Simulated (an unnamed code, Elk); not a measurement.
**Core holes on Sb in elemental Sb**

```xyz
2
Lattice="2.1837 -1.2608 3.8579 0.0000 2.5215 3.8579 -2.1837 -1.2608 3.8579" Properties=species:S:1:pos:R:3 pbc="T T T"
Sb    0.0000    0.0000    2.6851
Sb    0.0000    0.0000    8.8886
```

This is a prototype cell at a chosen volume, and whether it is the ground state is a separate question.

All numbers are PBE results (scalar-relativistic) from Elk 11.2.3 (with local patches), with a Γ-centred 7×7×7 k mesh, Fermi–Dirac smearing of 0.082 eV, R·Kmax = 7, lmax = 8, sphere radii Sb 2.63 bohr, no spin polarisation. Methods: all-electron APW+lo with Dirac cores.

Spin–orbit coupling is left out of the bands (the Dirac cores keep it), which matters for the heavy atoms. Elk's basis wasn't converged run by run; on seven test crystals its gaps without spin–orbit coupling lay within 0.04 eV of a second all-electron code.

Part or all of an electron is taken from a core state of atom 1 (Sb) and put into the lowest empty bands, so the cell stays neutral. The hole repeats at 4.4 Å and is shared by both spins, which makes its energy higher than that of a spin-polarised hole, most of all for deep s shells.

```csv
hole,ground-state level below the valence top (eV),ΔE per electron (eV),level below the new Fermi level (eV),valence charge drawn into the sphere (e)
0.50 in 3d5/2,506.98,515.98,524.69,0.453
1.00 in 3d5/2,506.98,524.65,?,0.915
```

Fill in "level below the new Fermi level (eV)" for the row "1.00 in 3d5/2".

542.14.

What does the unnamed code give on PAW files with a hole dataset, in the same cell and mesh (cutoff 420 eV, files made under PBE, valence with spin)?

3p 761.57 eV, 2p 4201.61 eV, 3d 527.86 eV. For p, d and f shells these are weighted means of the spin–orbit lines, which lie above the line of higher j. The two programs treat the hole's spin and the core's relativity in different ways, so their absolute values needn't agree.

The f density of states in the atom's sphere (states/eV, from each run's Fermi level), which dipole absorption from the hole's shell reaches:

```
E (eV)  ground state  whole hole
  -1.0         0.002       0.000
  -0.5         0.001       0.001
   0.0         0.000       0.007
   0.5         0.001       0.008
   1.0         0.006       0.007
   1.5         0.007       0.008
   2.0         0.007       0.007
   2.5         0.007       0.006
   3.0         0.007       0.004
   3.5         0.007       0.005
   4.0         0.005       0.011
   4.5         0.010       0.016
   5.0         0.015       0.010
   5.5         0.012       0.007
   6.0         0.007       0.012
   6.5         0.008       0.021
   7.0         0.017       0.020
   7.5         0.020       0.027
   8.0         0.022       0.032
   8.5         0.032       0.033
   9.0         0.033       0.035
   9.5         0.036       0.041
```

Wall-clock times with 2 atoms in the input: unnamed code (2 runs), 12 to 21 s each. They ran on one thread of Intel Xeon 6975P-C (Granite Rapids). Each time covers all that its run computed. The hosts were shared with other jobs. The unnamed code was a development build.
